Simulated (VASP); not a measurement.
# Zn (an interface model) in VASP: notebook

Aim: see how the results for Zn (an interface model) move with the level of theory and the settings. Levels: PBE, PBE+D3(BJ). Tasks: relaxation of cell and atoms, single point.

Program: VASP 6.6.1. These are calculated values, not measurements. Logs are shortened: lines on timing, memory, paths and dates and some standing lists are left out, and cuts for length are marked.

## Step 1: The structure

The cell holds a interface, 12 atoms: a = 2.686 Å, b = 2.686 Å, c = 29.525 Å, α = 90.00°, β = 90.00°, γ = 120.00°.

The cell was built by a generator and needn't be a form met in nature.

## Step 2: Relaxation of cell and atoms, PBE

File INCAR:

```
  PREC = Accurate
  ENCUT = 520
  EDIFF = 1E-6
  ISMEAR = 1
  SIGMA = 0.1
  LREAL = F
  LASPH = T
  NELM = 120
  ALGO = Normal
  ISIF = 3
  LWAVE = F
  LCHARG = F
  GGA = PE
  IBRION = 2
  NSW = 90
  EDIFFG = -0.01
  LATTICE_CONSTRAINTS = .FALSE. .FALSE. .TRUE.
  KPAR = 4
```

File KPOINTS:

```
Automatic mesh
0
Gamma
  20 20 3
```

File POSCAR:

```
Zn
1.0
    2.6859310000      0.0000000000      0.0000000000
   -1.3429655000      2.3260845200      0.0000000000
    0.0000000000      0.0000000000     29.5247377300
Zn
12
Direct
    0.0000000000      0.0000000000      0.0000000000
    0.3333330000      0.6666670000      0.0833333300
    0.0000000000      0.0000000000      0.1666666700
    0.3333330000      0.6666670000      0.2500000000
    0.6666670000      0.3333330000      0.3333333300
    0.0000000000      0.0000000000      0.4166666700
    0.6666670000      0.3333330000      0.5000000000
    0.0000000000      0.0000000000      0.5833333300
    0.3333330000      0.6666670000      0.6666666700
    0.6666670000      0.3333330000      0.7500000000
    0.3333330000      0.6666670000      0.8333333300
    0.6666670000      0.3333330000      0.9166666700
```

Potentials or basis: VASP PAW PBE potentials, release 64 (Zn).

On the command line:

```console
> cat potpaw_PBE.64/Zn/POTCAR > POTCAR
> mpirun -np 4 vasp_std > vasp.out
```

OUTCAR:

```text
PREC = Accurate
   ENCUT = 520
   EDIFF = 1E-6
   ISMEAR = 1
   LREAL = F
   LASPH = T
   NELM = 120
   ISIF = 3
   GGA = PE
   IBRION = 2
   NSW = 90
   EDIFFG = -0.01

 ion  position               nearest neighbor table
   1  0.000  0.000  0.000-   2 2.91  12 2.91  12 2.91   2 2.91  12 2.91   2 2.91
   2  0.333  0.667  0.083-   1 2.91   3 2.91   1 2.91   1 2.91   3 2.91   3 2.91
   3  0.000  0.000  0.167-   4 2.91   2 2.91   4 2.91   4 2.91   2 2.91   2 2.91
   4  0.333  0.667  0.250-   3 2.91   5 2.91   5 2.91   3 2.91   3 2.91   5 2.91
   5  0.667  0.333  0.333-   4 2.91   4 2.91   6 2.91   6 2.91   6 2.91   4 2.91
   6  0.000  0.000  0.417-   7 2.91   5 2.91   7 2.91   7 2.91   5 2.91   5 2.91
   7  0.667  0.333  0.500-   6 2.91   8 2.91   6 2.91   8 2.91   6 2.91   8 2.91
   8  0.000  0.000  0.583-   7 2.91   9 2.91   7 2.91   7 2.91   9 2.91   9 2.91
   9  0.333  0.667  0.667-  10 2.91  10 2.91   8 2.91   8 2.91   8 2.91  10 2.91
  10  0.667  0.333  0.750-   9 2.91  11 2.91   9 2.91  11 2.91   9 2.91  11 2.91
  11  0.333  0.667  0.833-  10 2.91  10 2.91  12 2.91  12 2.91  10 2.91  12 2.91
  12  0.667  0.333  0.917-   1 2.91  11 2.91  11 2.91   1 2.91   1 2.91  11 2.91

  LATTYP: Found a hexagonal cell.
 ALAT       =     2.6859310000
 C/A-ratio  =    10.9923664197

  Lattice vectors:

 A1 = (   2.6859310000,   0.0000000000,   0.0000000000)
 A2 = (  -1.3429655000,   2.3260845200,   0.0000000000)
 A3 = (   0.0000000000,   0.0000000000,  29.5247377300)

Analysis of symmetry for initial positions (statically):
=====================================================================
 Subroutine PRICEL returns following result:

  LATTYP: Found a trigonal (rhomboedric) cell.
 ALAT       =     9.9630027770
 COS(alpha) =     0.9636604762

  Lattice vectors:

 A1 = (  -0.0000013430,   1.5507237887,  -9.8415791449)
 A2 = (   1.3429641570,  -0.7753607313,  -9.8415791449)
 A3 = (  -1.3429628141,  -0.7753630574,  -9.8415794402)

   3 primitive cells build up your supercell.

 Routine SETGRP: Setting up the symmetry group for a
 hexagonal supercell.

 Subroutine GETGRP returns: Found 12 space group operations
 (whereof  6 operations were pure point group operations)
 out of a pool of 24 trial point group operations.

The static configuration has the point symmetry C_3v.
 The point group associated with its full space group is D_3d.

Analysis of symmetry for dynamics (positions and initial velocities):
=====================================================================
 Subroutine PRICEL returns following result:

  LATTYP: Found a trigonal (rhomboedric) cell.
 ALAT       =     9.9630027770
 COS(alpha) =     0.9636604762

  Lattice vectors:

 A1 = (  -0.0000013430,   1.5507237887,  -9.8415791449)
 A2 = (   1.3429641570,  -0.7753607313,  -9.8415791449)
 A3 = (  -1.3429628141,  -0.7753630574,  -9.8415794402)

   3 primitive cells build up your supercell.

 Routine SETGRP: Setting up the symmetry group for a
 hexagonal supercell.

 Subroutine GETGRP returns: Found 12 space group operations
 (whereof  6 operations were pure point group operations)
 out of a pool of 24 trial point group operations.

The dynamic configuration has the point symmetry C_3v.
 The point group associated with its full space group is D_3d.

 Subroutine INISYM returns: Found 12 space group operations
 (whereof  6 operations are pure point group operations),
 and found     3 'primitive' translations

----------------------------------------------------------------------------------------

                                     Primitive cell

  volume of cell :      61.4872

  direct lattice vectors                    reciprocal lattice vectors
    -0.000001343  1.550723789 -9.841579145    -0.000000369  0.429906780 -0.033869903
     1.342964157 -0.775360731 -9.841579145     0.372311132 -0.214953064 -0.033869903
    -1.342962814 -0.775363057 -9.841579440    -0.372310752 -0.214953709 -0.033869903

  length of vectors
     9.963002777  9.963002412  9.963002703     0.431238924  0.431239572  0.431239566

  position of ions in fractional coordinates (direct lattice)
     0.000000000  0.000000000  0.000000000
     0.583333330  0.583333330  0.583333330
     0.833333330  0.833333330  0.833333330
     0.416666670  0.416666670  0.416666670

  ion indices of the primitive-cell ions
   primitive index   ion index
                 1           1
                 2           6
                 3           3
                 4           8

----------------------------------------------------------------------------------------

 KPOINTS: Automatic mesh

Automatic generation of k-mesh.
 Grid dimensions read from file:
 generate k-points for:   20   20    3

 Generating k-lattice:

  Cartesian coordinates                     Fractional coordinates (reciprocal lattice)
     0.018615519  0.010747675  0.000000000     0.050000000 -0.000000000  0.000000000
     0.000000000  0.021495350  0.000000000     0.000000000  0.050000000  0.000000000
     0.000000000  0.000000000  0.011289968     0.000000000  0.000000000  0.333333333

  Length of vectors
     0.021495350  0.021495350  0.011289968

  Shift w.r.t. Gamma in fractional coordinates (k-lattice)
     0.000000000  0.000000000  0.000000000

 Subroutine IBZKPT returns following result:
 ===========================================

 Found    121 irreducible k-points:

 Following reciprocal coordinates:
            Coordinates               Weight
  0.000000  0.000000  0.000000      1.000000
  0.050000  0.000000  0.000000      6.000000
  0.100000  0.000000  0.000000      6.000000
  0.150000  0.000000  0.000000      6.000000
  0.200000  0.000000  0.000000      6.000000
  0.250000  0.000000  0.000000      6.000000
[... 16 lines left out ...]
  0.200000  0.100000  0.000000     12.000000
  0.250000  0.100000  0.000000     12.000000
 [... further k-points ...]
   k-points           NKPTS =    121   k-points in BZ     NKDIM =    121   number of bands    NBANDS=     86
   number of dos      NEDOS =    301   number of ions     NIONS =     12
   total plane-waves  NPLWV =  89600
   dimension x,y,z NGX =    20 NGY =   20 NGZ =  224
   dimension x,y,z NGXF=    40 NGYF=   40 NGZF=  448
   ions per type =              12
   NGX,Y,Z   is equivalent  to a cutoff of  12.38, 12.38, 12.61 a.u.
   NGXF,Y,Z  is equivalent  to a cutoff of  24.76, 24.76, 25.23 a.u.
 SYSTEM =  unknown system
   PREC   = accura    normal or accurate (medium, high low for compatibility)
   ISTART =      0    job   : 0-new  1-cont  2-samecut
   ICHARG =      2    charge: 1-file 2-atom 10-const
   ISPIN  =      1    spin polarized calculation?
   LNONCOLLINEAR =      F non collinear calculations
   LSORBIT =      F    spin-orbit coupling
   LASPH  =      T    aspherical Exc in radial PAW
   ENCUT  =  520.0 eV  38.22 Ry    6.18 a.u.   4.99  4.99 54.90*2*pi/ulx,y,z
   NELM   =    120;   NELMIN=  2; NELMDL= -5     # of ELM steps
   EDIFF  = 0.1E-05   stopping-criterion for ELM
   LREAL  =      F    real-space projection
   EDIFFG = -.1E-01   stopping-criterion for IOM
   NSW    =     90    number of steps for IOM
   IBRION =      2    ionic relax: 0-MD 1-quasi-New 2-CG
   NFREE  =      1    steps in history (QN), initial steepest desc. (CG)
   ISIF   =      3    stress and relaxation
   ISYM   =      2    0-nonsym 1-usesym 2-fastsym
   POTIM  = 0.5000    time-step for ionic-motion
   TEBEG  =    0.0;   TEEND  =   0.0 temperature during run
   PSTRESS=    0.0 pullay stress
   NELECT =     144.0000    total number of electrons
   NUPDOWN=      -1.0000    fix difference up-down
   EMIN   =  10.00;   EMAX   =-10.00  energy-range for DOS
   EFERMI =   0.00;   METHOD = LEGACY
   ISMEAR =     1;   SIGMA  =   0.10  broadening in eV -4-tet -1-fermi 0-gaus
   EFERMI_NEDOS =   21; number of points for ismear=-14 and -15
   IALGO  =     38    algorithm
   IMIX   =      4    mixing-type and parameters
     AMIX     =   0.40;   BMIX     =  1.00
     AMIX_MAG =   1.60;   BMIX_MAG =  1.00
  volume/ion in A,a.u.               =      15.37       103.73
  Fermi-wavevector in a.u.,A,eV,Ry     =   1.507394  2.848562 30.915668  2.272238
  Thomas-Fermi vector in A             =   2.617986
   LORBIT       =      0    0 simple, 1 ext, 2 COOP (PROOUT), +10 PAW based schemes
   GGA     = PE    functional components
   LHFCALC =     F    Hartree Fock is set to
   AEXX    =    0.0000 exact exchange contribution
   IVDW    =     0    specifies the selected vdW correction
   LEPSILON=     F    determine dielectric tensor
   LRPA    =     F    only Hartree local field effects (RPA)
 conjugate gradient relaxation of ions
 non-spin polarized calculation
 Methfessel and Paxton  Order N= 1 SIGMA  =   0.10
  energy-cutoff  :      520.00
  volume of cell :      184.46
 maximum number of plane-waves:      5043
   NGX =  9   NGY =  9   NGZ =109

--------------------------------------- Ionic step        1  -------------------------------------------

 number of electron     144.0000019 magnetization

 Free energy of the ion-electron system (eV)
  ---------------------------------------------------
  ext. energy  EPLUGINS =         0.00000000
  ---------------------------------------------------
  free energy    TOTEN  =       -13.15197726 eV

  energy without entropy =      -13.15157858  energy(sigma->0) =      -13.15184437

------------------------ aborting loop because EDIFF is reached ----------------------------------------

  FORCE on cell =-STRESS in cart. coord.  units (eV):
  Direction    XX          YY          ZZ          XY          YZ          ZX
  --------------------------------------------------------------------------------------
  -------------------------------------------------------------------------------------
  Total       -0.6796129     -0.6796129     -0.6703851     -0.0000000      0.0000000      0.0000000
  in kB       -5.9029050     -5.9029052     -5.8227553     -0.0000000      0.0000000      0.0000000
  external PRESSURE =      -5.8761885 kB  Pullay stress =       0.0000000 kB
[... 119 lines left out ...]
  FREE ENERGIE OF THE ION-ELECTRON SYSTEM (eV)
  ---------------------------------------------------
  free  energy   TOTEN  =       -13.1523670742 eV

  energy  without entropy=      -13.1513573392  energy(sigma->0) =      -13.15203050

[... ionic steps 4 to 9 ...]

--------------------------------------- Ionic step       10  -------------------------------------------

 number of electron     144.0000016 magnetization

------------------------ aborting loop because EDIFF is reached ----------------------------------------

  FORCE on cell =-STRESS in cart. coord.  units (eV):
  Direction    XX          YY          ZZ          XY          YZ          ZX
  --------------------------------------------------------------------------------------
  -------------------------------------------------------------------------------------
  Total       -0.3818783     -0.3818783      0.0744496      0.0000000      0.0000000     -0.0000000
  in kB       -3.3348931     -3.3348932      0.6501584      0.0000000      0.0000000     -0.0000000
  external PRESSURE =      -2.0065426 kB  Pullay stress =       0.0000000 kB
[... 77 lines left out ...]
  energy  without entropy=      -13.1547407550  energy(sigma->0) =      -13.15475800

--------------------------------------- Ionic step       12  -------------------------------------------

 number of electron     144.0000007 magnetization

 Free energy of the ion-electron system (eV)
  ---------------------------------------------------
  ext. energy  EPLUGINS =         0.00000000
  ---------------------------------------------------
  free energy    TOTEN  =       -13.15501397 eV

  energy without entropy =      -13.15500621  energy(sigma->0) =      -13.15501138

 E-fermi :   3.0253     XC(G=0): -11.5229

 val. band max:        3.0223103994   @ k =   0.4500   0.0500   0.0000
 cond. band min:       3.0285397549   @ k =   0.3000   0.3000   0.3333
 fundamental gap:      0.0062293555
 Fermi energy:         3.0252987726

 k-point     1 :       0.0000    0.0000    0.0000
  band No.  band energies     occupation
      1      -7.2805      2.00000
      2      -7.1105      2.00000
      3      -7.1105      2.00000
      4      -6.6139      2.00000
      5      -6.6139      2.00000
      6      -5.9711      2.00000
[... 2077 lines left out ...]
     83       9.3759      0.00000
     84       9.4214      0.00000

 [... further k-points ...]

 [bands above 84 left out]

------------------------ aborting loop because EDIFF is reached ----------------------------------------

  FORCE on cell =-STRESS in cart. coord.  units (eV):
  Direction    XX          YY          ZZ          XY          YZ          ZX
  --------------------------------------------------------------------------------------
  -------------------------------------------------------------------------------------
  Total       -0.4332504     -0.4332505     -0.0024394      0.0000000     -0.0000000     -0.0000000
  in kB       -3.7803148     -3.7803149     -0.0212846      0.0000000     -0.0000000     -0.0000000
  external PRESSURE =      -2.5273048 kB  Pullay stress =       0.0000000 kB
[... 27 lines left out ...]
  FREE ENERGIE OF THE ION-ELECTRON SYSTEM (eV)
  ---------------------------------------------------
  free  energy   TOTEN  =       -13.1550139659 eV

  energy  without entropy=      -13.1550062065  energy(sigma->0) =      -13.15501138

 reached required accuracy - stopping structural energy minimisation
```

Run time: 42 min. Hardware: 4 MPI ranks of Intel Xeon 6975P-C (Granite Rapids), shared host; peak memory 1.2 GiB.

Results:

* Free energy: -13.1550 eV
* Relaxed volume: 15.30 Å³/atom
* Relaxed cell: a = 2.686 Å, b = 2.686 Å, c = 29.390 Å, α = 90.00°, β = 90.00°, γ = 120.00°
* Space group after relaxing (to 0.05 Å): R-3m (No. 166)
* Energy gained by relaxing: 0.3 meV/atom
* Ionic steps: 12
* Pressure after relaxing: -0.3 GPa
* Largest force after relaxing: 0.009 eV/Å
* Band gap on the k mesh: none (metal or under the smearing width)

Forces in eV/Å, atoms in the order of the input:
```
Zn   0.000  0.000  0.001
Zn   0.000  0.000 -0.009
Zn   0.000  0.000  0.009
Zn   0.000  0.000 -0.001
Zn   0.000  0.000  0.001
Zn   0.000  0.000 -0.009
Zn   0.000  0.000  0.009
Zn   0.000  0.000 -0.001
Zn   0.000  0.000  0.001
Zn   0.000  0.000 -0.009
Zn   0.000  0.000  0.009
Zn   0.000  0.000 -0.001
```

Stress tensor (GPa, compression positive):
```
-0.38  0.00  0.00
 0.00 -0.38  0.00
 0.00  0.00  0.00
```

Step by step:
```tsv
step	energy change (eV)	largest force (eV/Å)	pressure (GPa)	volume (Å³)
1	0.0000	0.0256	-0.59	184.46
2	-0.0014	0.0231	-0.65	183.96
3	-0.0004	0.0142	0.13	182.47
4	-0.0018	0.0182	-0.07	183.17
5	-0.0019	0.0197	-0.01	183.41
6	-0.0018	0.0215	-0.18	183.69
7	-0.0019	0.0207	-0.30	183.57
8	-0.0019	0.0203	-0.26	183.49
9	-0.0019	0.0200	-0.21	183.45
10	-0.0022	0.0170	-0.20	183.47
11	-0.0028	0.0108	-0.20	183.52
12	-0.0030	0.0091	-0.25	183.62
```

Final structure:
```cif
data_structure
_symmetry_space_group_name_H-M 'P 1'
_symmetry_Int_Tables_number 1
_cell_length_a 2.6859
_cell_length_b 2.6859
_cell_length_c 29.3901
_cell_angle_alpha 90.000
_cell_angle_beta 90.000
_cell_angle_gamma 120.000
_cell_volume 183.62
loop_
_atom_site_label
_atom_site_type_symbol
_atom_site_fract_x
_atom_site_fract_y
_atom_site_fract_z
_atom_site_occupancy
Zn1 Zn 0.00000 0.00000 0.00046 1
Zn2 Zn 0.33333 0.66667 0.08385 1
Zn3 Zn 0.00000 0.00000 0.16615 1
Zn4 Zn 0.33333 0.66667 0.24954 1
Zn5 Zn 0.66667 0.33333 0.33379 1
Zn6 Zn 0.00000 0.00000 0.41719 1
Zn7 Zn 0.66667 0.33333 0.49948 1
Zn8 Zn 0.00000 0.00000 0.58288 1
Zn9 Zn 0.33333 0.66667 0.66712 1
Zn10 Zn 0.66667 0.33333 0.75052 1
Zn11 Zn 0.33333 0.66667 0.83281 1
Zn12 Zn 0.66667 0.33333 0.91621 1
```

Levels at points of the mesh, in eV from the Fermi level:
```
           k point  band 69  band 70  band 71  band 72  band 73  band 74  band 75  band 76
(0.00, 0.00, 0.00)    -6.68    -5.15    -5.15    -3.48    -2.79    -0.74    -0.74     1.95
(0.50, 0.00, 0.00)    -2.10    -1.77    -1.44    -1.44    -0.37    -0.37     0.27     0.85
```

(Part 1 of 3 ends here.)
